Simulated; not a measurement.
**Structure search for ScAl₂N₃**

The calculation used an electronic-structure code, DFT PBE, scalar-relativistic, plane waves, PAW. Settings: cutoff 420 eV, Γ-centred meshes spaced at most about 0.3 Å⁻¹ (2π included), Gaussian smearing. No spin polarisation.

Energies over the elements count from the elements' standard structures at the same level (N₂ as a molecule), with no fitted energy shifts.

Temperature and zero-point effects are left out. Larger cells and other orderings weren't all tried, so the list isn't exhaustive. Kohn–Sham gaps at this level usually fall short of measured ones.

Invented guesses were relaxed alike, and ends that match in structure were merged. ΔE counts from the first row. Coordination counts N atoms around Al and Sc (those within 1.25 times the shortest such distance or 1.15 times the sum of covalent radii). The ends were matched against large subsets of the Crystallography Open Database and the Materials Project, so a missing match doesn't prove that a structure is unreported.

```json
{"#": "1", "reached from": "Sc and Al ordered on wurtzite sites", "type and space group": "Cmc2_1 (No. 36)", "atoms": "12", "Å³/atom": "11.7", "coordination": "Sc 4, Al 4", "ΔE (meV/atom)": "0", "gap on mesh (eV)": "2.98", "in databases": "no match"}
{"#": "2", "reached from": "Sc and Al ordered on rock salt sites", "type and space group": "P-3m1 (No. 164)", "atoms": "6", "Å³/atom": "9.5", "coordination": "Sc 6, Al 6", "ΔE (meV/atom)": "88", "gap on mesh (eV)": "1.07", "in databases": "no match"}
{"#": "3", "reached from": "Sc and Al ordered on zinc blende sites", "type and space group": "P3m1 (No. 156)", "atoms": "6", "Å³/atom": "11.9", "coordination": "Sc 4, Al 4", "ΔE (meV/atom)": "96", "gap on mesh (eV)": "2.94", "in databases": "no match"}
{"#": "4", "reached from": "Sc and Al ordered on rock salt sites", "type and space group": "I4/mmm (No. 139)", "atoms": "6", "Å³/atom": "9.6", "coordination": "Sc 6, Al 6", "ΔE (meV/atom)": "129", "gap on mesh (eV)": "0.73", "in databases": "no match"}
```

The lowest: Space group Cmc2_1 (No. 36), orthorhombic, a = 9.877 Å, b = 5.681 Å, c = 5.021 Å. Around Sc lie 4 N at 2.10–2.17 Å, 1 N at 2.85 Å, 8 Al at 3.09–3.25 Å and 2 Sc at 3.22 Å; Al is surrounded by 4 N at 1.90–1.93 Å, 4 Sc at 3.09–3.25 Å, 6 Al at 3.11–3.24 Å and 1 N at 3.12 Å; around N on a site of symmetry 1 lie 3 Al at 1.90 Å and 1 Sc at 2.10 Å; N on a site of symmetry m is surrounded by 2 Al at 1.93 Å and 2 Sc at 2.12–2.17 Å. Its energy over the elements is −1.437 eV/atom. Whether it is stable depends on the other phases of the system, which aren't compared here. An observed structure of this formula, if there is one, may be missing.

Space group Cmc2_1 (No. 36). a = 9.877 Å, b = 5.681 Å, c = 5.021 Å, α = 90.00°, β = 90.00°, γ = 90.00°
| atom | site | symmetry | x | y | z |
| --- | --- | --- | --- | --- | --- |
| Sc | 4a | m.. | 0.0000 | 0.6778 | 0.9809 |
| Al | 8b | 1 | 0.6712 | 0.6645 | 0.9973 |
| N | 8b | 1 | 0.6809 | 0.6515 | 0.3760 |
| N | 4a | m.. | 0.0000 | 0.6908 | 0.4125 |

The second: Space group P-3m1 (No. 164), trigonal, a = 2.996 Å, c = 7.307 Å. Around Sc lie 6 N at 2.19 Å, 6 Sc at 3.00 Å and 6 Al at 3.02 Å; Al has 6 N at 2.07–2.09 Å, 9 Al at 2.91–3.00 Å and 3 Sc at 3.02 Å; around N on a site of symmetry 3m lie 3 Al at 2.07 Å and 3 Sc at 2.19 Å; around N on a site of symmetry -3m lie 6 Al at 2.09 Å. Counting N atoms around Al and Sc, the first has Sc 4, Al 4 and the second has Sc 6, Al 6. Shaken at random and relaxed again, row 2 came back. Cells without such a test can be saddle points.

```yaml
crystal:
  lattice:
    - [2.99644, 0.00000, 0.00000]
    - [-1.49822, 2.59499, 0.00000]
    - [0.00000, 0.00000, 7.30746]
  atoms:
    - { symbol: Sc, position: [0.00000, 0.00000, 0.00000] }
    - { symbol: Al, position: [0.66667, 0.33333, 0.33953] }
    - { symbol: Al, position: [0.33333, 0.66667, 0.66047] }
    - { symbol: N, position: [0.33333, 0.66667, 0.18399] }
    - { symbol: N, position: [0.00000, 0.00000, 0.50000] }
    - { symbol: N, position: [0.66667, 0.33333, 0.81601] }
```

Some types were kept out of the candidates beforehand, so the set may lack a known form.
